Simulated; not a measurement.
# Calculated ¹⁷O NMR of the central transition for Zn3S2O9

Cell: a COD entry, its atoms then relaxed with PBE in this cell.

```
Zn S O
1.0
     7.36492    0.00000    0.00000
     0.00000    6.69000    0.00000
    -3.59028    0.00000    6.98198
Zn S O
6 4 18
Direct
  0.00000 0.50000 0.00000
  0.00000 0.00000 0.00000
  0.12354 0.75000 0.74358
  0.87646 0.25000 0.25642
  0.38707 0.75000 0.23302
  0.61293 0.25000 0.76698
  0.54464 0.75000 0.70477
  0.45536 0.25000 0.29523
  0.83960 0.75000 0.29195
  0.16040 0.25000 0.70805
  0.11941 0.25000 0.50432
  0.88059 0.75000 0.49568
  0.12368 0.75000 0.99586
  0.87632 0.25000 0.00414
  0.59641 0.25000 0.20849
  0.40359 0.75000 0.79151
  0.57964 0.25000 0.50533
  0.42036 0.75000 0.49467
  0.32019 0.06988 0.22774
  0.67981 0.56988 0.77226
  0.67981 0.93012 0.77226
  0.32019 0.43012 0.22774
  0.06953 0.07033 0.75306
  0.93047 0.57033 0.24694
  0.93047 0.92967 0.24694
  0.06953 0.42967 0.75306
  0.61495 0.75000 0.17257
  0.38505 0.25000 0.82743
```

Atom numbers follow the list; atoms alike are taken as one site, whose name carries the number of the first.

All values are calculated (DFT, r2SCAN, plane waves and PAW, scalar-relativistic, 500 eV cutoff, Γ-centred 4×4×3 k-points, Fermi–Dirac smearing 0.02 eV), not measured.

¹⁷O has I = 5/2 and Q = -25.58 mb (Pyykkö 2018); at 16.4 T its Larmor frequency is ν₀ = 94.7 MHz. Only the quadrupole interaction is simulated: positions count from each site's isotropic chemical shift, and shift anisotropy, dipolar and J coupling are left out, though they dominate static lines narrower than about 10 kHz.

Problem. Simulate the second-order pattern (static powder, Gaussian broadening 0.8 kHz) of site O27 (1 S at 1.48 Å, 1 Zn at 1.94 Å, angle 133°).

Solution. The calculation gives C_Q = -9.18 MHz and η = 0.17, so ν_Q = 1.38 MHz and the centre of gravity lies at -56.9 ppm (-5.39 kHz).

offset (kHz), height and a bar:
```
   -22.55          0 
   -21.01         19 ######
   -19.46         55 #################
   -17.92         62 ###################
   -16.38         75 #######################
   -14.83        100 ##############################
   -13.29         73 ######################
   -11.75         61 ##################
   -10.21         54 ################
    -8.66         51 ###############
    -7.12         48 ##############
    -5.58         47 ##############
    -4.03         46 ##############
    -2.49         45 ##############
    -0.95         45 ##############
     0.60         37 ###########
     2.14         37 ###########
     3.68         41 ############
     5.22         46 ##############
     6.77         56 #################
     8.31         88 ##########################
     9.85         75 #######################
    11.40         20 ######
    12.94          0
```

At O27 V_zz points along the shorter of its two bonds, to S (within 8°).

The largest force is 0.6 eV/Å, so the atoms aren't at the calculated equilibrium and relaxing them would move these values.

The run took 2.2 min of wall time (2.2 min of CPU time) and 1.8 GiB at its peak, on 1 thread of Intel Xeon Platinum 8488C (Sapphire Rapids) (x86_64; 2 cores open to the job, memory cap 3.0 GiB, no GPU), a shared host with a load of 0.2 a core.
